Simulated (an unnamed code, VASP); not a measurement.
**Two plane-wave programs on C**

```
C
1.0
     2.45571    0.00000    0.00000
    -1.22786    2.12671    0.00000
     0.00000    0.00000    7.08952
C
4
Direct
  0.00000 0.00000 0.25000
  0.00000 0.00000 0.75000
  0.33333 0.66667 0.25000
  0.66667 0.33333 0.75000
```

Alike in both runs: functional r2SCAN; k mesh 10 × 10 × 4; occupations gaussian, width 0.05 eV; no spin polarisation.

The unnamed code relaxed the structure, and its values are those at the end. VASP's run is a single point on that final structure, the one shown.

|  | VASP | unnamed code |
| --- | --- | --- |
| version | VASP 6.6.1 | unnamed code |
| potentials or method | VASP PAW PBE potentials, release 64 (C) | scalar-relativistic, plane waves, PAW |
| plane-wave cutoff (eV) | 520 | 500 |
| valence electrons in the cell | 16 | 16 |

The unnamed code gave:

* gap on the k mesh at the Fermi level (eV): 1.56
* least direct gap on the mesh (eV): 1.56
* pressure (GPa): 0.0

Task: What did VASP give for the same quantities?

Result: gap on the k mesh at the Fermi level (eV): 1.56; least direct gap on the mesh (eV): 1.56; pressure (GPa): 0.6.

With one functional, cell and mesh, what is left measures potentials, basis and numerics.

Caveats: the PAW data sets were made with another functional, which shifts forces and pressure a little (VASP). r2SCAN opens gaps a little over a GGA but as a rule still falls short of measured ones. A k mesh can miss the band edges.
